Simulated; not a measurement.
## Cost of a DFT run on K₃YV₂O₈

```yaml
crystal:
  lattice:
    - [5.8889012989, 0.0, 0.0]
    - [-2.9444506494, 5.0999381252, 0.0]
    - [0.0, 0.0, 7.6295]
  atoms:
    - { symbol: K, position: [0.6666666667, 0.3333333333, 0.3127434054] }
    - { symbol: K, position: [0.3333333333, 0.6666666667, 0.6872565946] }
    - { symbol: K, position: [0.0, 0.0, 0.0] }
    - { symbol: "Y", position: [0.0, 0.0, 0.5] }
    - { symbol: V, position: [0.6666666667, 0.3333333333, 0.760820681] }
    - { symbol: V, position: [0.3333333333, 0.6666666667, 0.239179319] }
    - { symbol: O, position: [0.6666666667, 0.3333333333, 0.9779494697] }
    - { symbol: O, position: [0.3333333333, 0.6666666667, 0.0220505303] }
    - { symbol: O, position: [0.3474454965, 0.1737227482, 0.6797347623] }
    - { symbol: O, position: [0.8262772518, 0.1737227482, 0.6797347623] }
    - { symbol: O, position: [0.8262772518, 0.6525545035, 0.6797347623] }
    - { symbol: O, position: [0.1737227482, 0.3474454965, 0.3202652377] }
    - { symbol: O, position: [0.1737227482, 0.8262772518, 0.3202652377] }
    - { symbol: O, position: [0.6525545035, 0.8262772518, 0.3202652377] }
kpoints:
  mp_grid: { grid: [5, 5, 3] }
scf:
  occupations: { method: fermi_dirac, width: 0.02 }
hamiltonian:
  xc: r2scan
  pseudopotentials: { kind: paw }
output:
  forces: true
  stress: true
  populations: true
  efg:
    quadrupole_moments_barn: { K: 0.0603, V: -0.052, O: -0.02558 }
    contact_densities: true
```

```sh
dft run input.yaml --threads 1 --pin off --max-ram 2560MiB --backend cpu --events-out ev --progress --plain --runs-dir out
```

It runs on 1 thread of Intel Xeon 6975P-C (Granite Rapids) (x86_64; 44 cores open to the job, memory cap 2.5 GiB, no GPU), a shared host with a load of 0.5 a core.

Task: How much time and memory should be set aside?

Result: About 21 s of wall time (21 s of CPU time) and 1.1 GiB. The run holds 112 valence electrons in 70 bands, about 5871 plane waves a k-point and 12 irreducible k-points, and took 9 SCF iterations. Times on a shared host vary by tens of per cent.
